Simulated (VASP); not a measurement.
# LaP in VASP: one cell, several levels of theory, part 2 of 2

VASP 6.6.1, plane waves, PAW.

## (3) Single point with r2SCAN

INCAR reads:

```
ENCUT = 520.000000
SIGMA = 0.020000
EDIFF = 1.00e-07
ALGO = Normal
METAGGA = R2SCAN
PREC = Accurate
IBRION = -1
ISIF = 2
ISMEAR = -1
NBANDS = 15
NELM = 120
NSW = 0
LASPH = .TRUE.
LCHARG = .FALSE.
LWAVE = .FALSE.
LREAL = .FALSE.
```

KPOINTS reads:

```
KPOINTS created by Atomic Simulation Environment
0
Gamma
8 8 8
0 0 0
```

KPOINTS_OPT reads:

```
special points
7
Reciprocal
0.0000000000 0.0000000000 0.0000000000 1
0.5000000000 0.0000000000 0.5000000000 1
0.6250000000 0.2500000000 0.6250000000 1
0.3750000000 0.3750000000 0.7500000000 1
0.5000000000 0.5000000000 0.5000000000 1
0.5000000000 0.2500000000 0.7500000000 1
0.5000000000 0.5000000000 0.0000000000 1
```

POSCAR reads:

```
La P
 1.0000000000000000
     0.0000000000000000    3.0678185434000000    3.0256864926999998
     3.0678185434000000    0.0000000000000000    3.0256864926999998
     3.0678185434000000    3.0678185434000000    0.0000000000000000
 La  P
   1   1
Cartesian
  0.0000000000000000  0.0000000000000000  0.0000000000000000
  3.0678185433999996  3.0678185433999996  3.0256864926999998
```

Started as:

```console
$ mpirun -np 1 vasp_std
```

Printed to the terminal (iteration lines stand in OSZICAR):

```text
POSCAR found type information on POSCAR LaP
 POSCAR found :  2 types and       2 ions
 -----------------------------------------------------------------------------
|                                                                             |
|                                                                             |
|     You enforced a specific xc type in the INCAR file but a different       |
|     I HOPE YOU KNOW WHAT YOU ARE DOING!                                     |
|                                                                             |
 -----------------------------------------------------------------------------

 LDA part: xc-table for (None), standard interpolation
 POSCAR, INCAR and KPOINTS ok, starting setup
 FFT: planning ... GRIDC
 FFT: planning ... GRID_SOFT
 FFT: planning ... GRID
 WAVECAR not read
 entering main loop
 Start KPOINTS_OPT (optional k-point list driver)
k-point batch [1-7\7]
```

OSZICAR:

```text
N       E                     dE             d eps       ncg     rms          rms(c)
DAV:   1     0.105152071781E+03    0.10515E+03   -0.60014E+03  1778   0.140E+03
DAV:   2    -0.331642789936E+02   -0.13832E+03   -0.12648E+03  2292   0.209E+02
DAV:   3    -0.460265244456E+02   -0.12862E+02   -0.12468E+02  2715   0.103E+02
DAV:   4    -0.466026761801E+02   -0.57615E+00   -0.57460E+00  3176   0.170E+01
DAV:   5    -0.466245051126E+02   -0.21829E-01   -0.21822E-01  2389   0.264E+00    0.469E+00
DAV:   6    -0.423250545190E+02    0.42995E+01   -0.15878E+00  2813   0.829E+00    0.342E+00
DAV:   7    -0.423677334934E+02   -0.42679E-01   -0.87821E-01  3136   0.539E+00    0.169E+00
DAV:   8    -0.423843496585E+02   -0.16616E-01   -0.41571E-01  3071   0.384E+00    0.836E-01
DAV:   9    -0.423698276332E+02    0.14522E-01   -0.92463E-02  2921   0.174E+00    0.254E-01
DAV:  10    -0.423692601630E+02    0.56747E-03   -0.11485E-02  3263   0.716E-01    0.171E-01
DAV:  11    -0.423696681840E+02   -0.40802E-03   -0.23232E-03  3050   0.406E-01    0.557E-02
DAV:  12    -0.423697906785E+02   -0.12249E-03   -0.22356E-04  3058   0.152E-01    0.383E-02
DAV:  13    -0.423697728026E+02    0.17876E-04   -0.13965E-04  3222   0.848E-02    0.119E-02
DAV:  14    -0.423697709092E+02    0.18934E-05   -0.12086E-05  2711   0.328E-02    0.506E-03
DAV:  15    -0.423697710366E+02   -0.12742E-06   -0.14828E-06  3283   0.101E-02    0.274E-03
DAV:  16    -0.423697710750E+02   -0.38418E-07   -0.31161E-07  2653   0.646E-03
   1 F= -.42369771E+02 E0= -.42369740E+02  d E =-.619391E-04
       N       E                     dE             ncg
DAV:   1     0.200057559869E+04   -0.27556E+04      218
DAV:   2     0.112377982534E+04   -0.87680E+03      256
DAV:   3     0.102734979367E+04   -0.96430E+02      322
DAV:   4     0.102284202016E+04   -0.45078E+01      362
DAV:   5     0.102270729148E+04   -0.13473E+00      298
DAV:   6     0.102269939387E+04   -0.78976E-02      360
DAV:   7     0.102269894507E+04   -0.44880E-03      298
DAV:   8     0.102269891549E+04   -0.29576E-04      360
DAV:   9     0.102269891324E+04   -0.22557E-05      305
DAV:  10     0.102269891319E+04   -0.48439E-07      218
```

Parts of OUTCAR:

```text
k-points           NKPTS =     59   k-points in BZ     NKDIM =     59   number of bands    NBANDS=     15

   NELECT =      16.0000    total number of electrons

   dimension x,y,z NGX =    32 NGY =   32 NGZ =   32
   dimension x,y,z NGXF=    64 NGYF=   64 NGZF=   64

  energy-cutoff  :      520.00
  volume of cell :       56.95
      direct lattice vectors                 reciprocal lattice vectors
     0.000000000  3.067818543  3.025686493    -0.162982260  0.162982260  0.165251754
     3.067818543  0.000000000  3.025686493     0.162982260 -0.162982260  0.165251754
     3.067818543  3.067818543  0.000000000     0.162982260  0.162982260 -0.165251754

 k-points in reciprocal lattice and weights: KPOINTS created by Atomic Simulation Env
   0.00000000  0.00000000  0.00000000       0.002
   0.12500000  0.00000000  0.00000000       0.016
   0.25000000  0.00000000  0.00000000       0.016
   0.37500000  0.00000000  0.00000000       0.016
   0.50000000  0.00000000  0.00000000       0.008
   0.12500000  0.12500000  0.00000000       0.004
   0.25000000  0.12500000  0.00000000       0.016
   0.37500000  0.12500000  0.00000000       0.016
[... 51 more k-points ...]

 E-fermi :   6.2227

 k-point     1 :       0.0000    0.0000    0.0000
  band No.  band energies     occupation
      1     -26.9538      2.00000
      2     -10.0435      2.00000
      3     -10.0426      2.00000
      4     -10.0426      2.00000
      5      -3.4258      2.00000
      6       6.1281      1.98251
      7       6.1281      1.98251
      8       6.1731      1.84575
      9       8.0832      0.00000
     10       8.0832      0.00000
     11       8.1955      0.00000
     12       8.8523      0.00000
     13       8.9105      0.00000
     14       9.0656      0.00000
     15       9.6020      0.00000

 k-point     2 :       0.1250    0.0000    0.0000
  band No.  band energies     occupation
      1     -26.9477      2.00000
      2     -10.1403      2.00000
      3     -10.0496      2.00000
      4     -10.0485      2.00000
      5      -3.2345      2.00000
      6       5.4946      2.00000
      7       5.7096      2.00000
      8       5.7353      2.00000
      9       8.1424      0.00000
     10       8.2998      0.00000
     11       8.3662      0.00000
     12       9.1471      0.00000
     13       9.1882      0.00000
     14       9.2397      0.00000
     15       9.6036      0.00000

 k-point     3 :       0.2500    0.0000    0.0000
  band No.  band energies     occupation
      1     -26.9330      2.00000
      2     -10.3606      2.00000
      3     -10.0666      2.00000
      4     -10.0613      2.00000
      5      -2.7644      2.00000
      6       4.3540      2.00000
      7       5.0328      2.00000
      8       5.0438      2.00000
      9       8.3081      0.00000
     10       8.7699      0.00000
     11       8.8037      0.00000
     12       9.3738      0.00000
     13       9.3913      0.00000
     14       9.4398      0.00000
     15       9.6081      0.00000

 k-point     4 :       0.3750    0.0000    0.0000
  band No.  band energies     occupation
      1     -26.9182      2.00000
      2     -10.5636      2.00000
      3     -10.0834      2.00000
      4     -10.0740      2.00000
      5      -2.2653      2.00000
      6       3.4280      2.00000
      7       4.5503      2.00000
      8       4.5505      2.00000
      9       8.6733      0.00000
     10       9.1065      0.00000
     11       9.1172      0.00000
     12       9.4377      0.00000
     13       9.4478      0.00000
     14       9.5225      0.00000
     15       9.6127      0.00000

 k-point     5 :       0.5000    0.0000    0.0000
  band No.  band energies     occupation
      1     -26.9120      2.00000
      2     -10.6435      2.00000
      3     -10.0903      2.00000
      4     -10.0792      2.00000
      5      -2.0423      2.00000
      6       3.0656      2.00000
      7       4.3771      2.00000
      8       4.3814      2.00000
      9       8.9013      0.00000
     10       9.1879      0.00000
     11       9.1933      0.00000
     12       9.4528      0.00000
     13       9.4609      0.00000
     14       9.5425      0.00000
     15       9.6146      0.00000

 k-point     6 :       0.1250    0.1250    0.0000
  band No.  band energies     occupation
      1     -26.9455      2.00000
      2     -10.1392      2.00000
      3     -10.0689      2.00000
      4     -10.0689      2.00000
      5      -3.1779      2.00000
      6       4.9981      2.00000
      7       5.9183      2.00000
      8       5.9183      2.00000
      9       7.7268      0.00000
     10       8.6116      0.00000
     11       8.6116      0.00000
     12       8.9432      0.00000
     13       9.2228      0.00000
     14       9.2655      0.00000
     15       9.6443      0.00000

 k-point     7 :       0.2500    0.1250    0.0000
  band No.  band energies     occupation
      1     -26.9335      2.00000
      2     -10.2998      2.00000
      3     -10.0944      2.00000
      4     -10.0799      2.00000
      5      -2.8582      2.00000
      6       4.2815      2.00000
      7       5.3737      2.00000
      8       5.5063      2.00000
      9       7.6963      0.00000
     10       8.9242      0.00000
     11       8.9827      0.00000
     12       9.2245      0.00000
     13       9.3529      0.00000
     14       9.4124      0.00000
     15       9.6205      0.00000

 k-point     8 :       0.3750    0.1250    0.0000
  band No.  band energies     occupation
      1     -26.9187      2.00000
      2     -10.4918      2.00000
      3     -10.1113      2.00000
      4     -10.0994      2.00000
      5      -2.4581      2.00000
      6       3.7067      2.00000
      7       4.7195      2.00000
      8       4.9399      2.00000
      9       8.1110      0.00000
     10       9.1218      0.00000
     11       9.1904      0.00000
     12       9.3865      0.00000
     13       9.4225      0.00000
     14       9.5047      0.00000
     15       9.6056      0.00000

 k-point     9 :       0.5000    0.1250    0.0000
  band No.  band energies     occupation
      1     -26.9099      2.00000
      2     -10.5986      2.00000
      3     -10.1254      2.00000
      4     -10.1098      2.00000
      5      -2.2039      2.00000
      6       3.3451      2.00000
      7       4.5040      2.00000
      8       4.5551      2.00000
      9       8.6942      0.00000
     10       9.1476      0.00000
     11       9.2104      0.00000
     12       9.4380      0.00000
     13       9.4413      0.00000
     14       9.5350      0.00000
     15       9.5992      0.00000

 k-point    10 :      -0.3750    0.1250    0.0000
  band No.  band energies     occupation
      1     -26.9122      2.00000
      2     -10.5694      2.00000
      3     -10.1413      2.00000
      4     -10.0908      2.00000
      5      -2.2562      2.00000
      6       3.3864      2.00000
      7       4.4588      2.00000
      8       4.7208      2.00000
      9       8.7561      0.00000
     10       9.0896      0.00000
     11       9.1586      0.00000
     12       9.4219      0.00000
     13       9.4546      0.00000
     14       9.5280      0.00000
     15       9.5977      0.00000

 k-point    11 :      -0.2500    0.1250    0.0000
  band No.  band energies     occupation
      1     -26.9243      2.00000
      2     -10.4215      2.00000
      3     -10.1340      2.00000
      4     -10.0653      2.00000
      5      -2.5862      2.00000
      6       3.8882      2.00000
      7       4.6701      2.00000
      8       5.2156      2.00000
      9       8.3822      0.00000
     10       8.7548      0.00000
     11       9.1780      0.00000
     12       9.3516      0.00000
     13       9.4387      0.00000
     14       9.4785      0.00000
     15       9.6003      0.00000

 k-point    12 :      -0.1250    0.1250    0.0000
  band No.  band energies     occupation
      1     -26.9390      2.00000
      2     -10.2410      2.00000
      3     -10.0971      2.00000
      4     -10.0482      2.00000
      5      -2.9906      2.00000
      6       4.7001      2.00000
      7       5.1445      2.00000
      8       5.7247      2.00000
      9       8.1456      0.00000
     10       8.3742      0.00000
     11       8.9357      0.00000
     12       9.2137      0.00000
     13       9.3626      0.00000
     14       9.3706      0.00000
     15       9.6067      0.00000

[... the tables of k-points 13 to 59 left out ...]

  Total       -0.7180827     -0.7180827     -0.0892720      0.0000000      0.0000000     -0.0000000
  in kB      -20.2009487    -20.2009487     -2.5113802      0.0000000      0.0000000     -0.0000000
  external PRESSURE =     -14.3044259 kB  Pullay stress =       0.0000000 kB

 POSITION                                       TOTAL-FORCE (eV/Angst)
 -----------------------------------------------------------------------------------
      0.00000      0.00000      0.00000         0.000000      0.000000      0.000000
      3.06782      3.06782      3.02569         0.000000      0.000000     -0.000000
 -----------------------------------------------------------------------------------
    total drift:                                0.000000     -0.000000     -0.000000

  FREE ENERGIE OF THE ION-ELECTRON SYSTEM (eV)
  ---------------------------------------------------
  free  energy   TOTEN  =       -42.3697710750 eV

  energy  without entropy=      -42.3697091359  energy(sigma->0) =      -42.36974011
```

Run time: 2.4 min. Hardware: 1 MPI rank of Intel Xeon Platinum 8488C, shared host; peak memory 0.23 GiB.

The levels at the points of KPOINTS_OPT are read from vasprun.xml.

Band energies at the special points (eV, zero at the top of v, the last band that the electrons fill by count):

```csv
point,v−1,v,c,c+1
Γ,-0.05,0.00,1.91,1.91
X,-0.32,-0.26,0.12,3.17
U,-1.23,-1.08,1.56,3.07
K,-1.13,-1.08,1.54,3.05
L,-1.80,-1.79,2.73,3.02
W,-1.17,-1.08,2.39,2.40
```

r2SCAN gives an indirect gap of 0.12 eV, from Γ to (0.50, 0.50, 0.00); the least direct gap is 0.38 eV. The pressure is -1.43 GPa; the forces vanish within 0.01 eV/Å.

## (4) What came out

This closing draws on all 2 parts.

| level | gap (eV) | pressure (GPa) |
| --- | --- | --- |
| PBE | -0.11 | -1.92 |
| r2SCAN | 0.12 | -1.43 |

A negative gap is an overlap of bands.

In words: The gap runs from -0.11 eV (PBE) to 0.12 eV (r2SCAN). Spin-orbit coupling is left out, though the cell holds La (Z = 57); in an element this heavy it can shift bands and gaps by tenths of an eV.
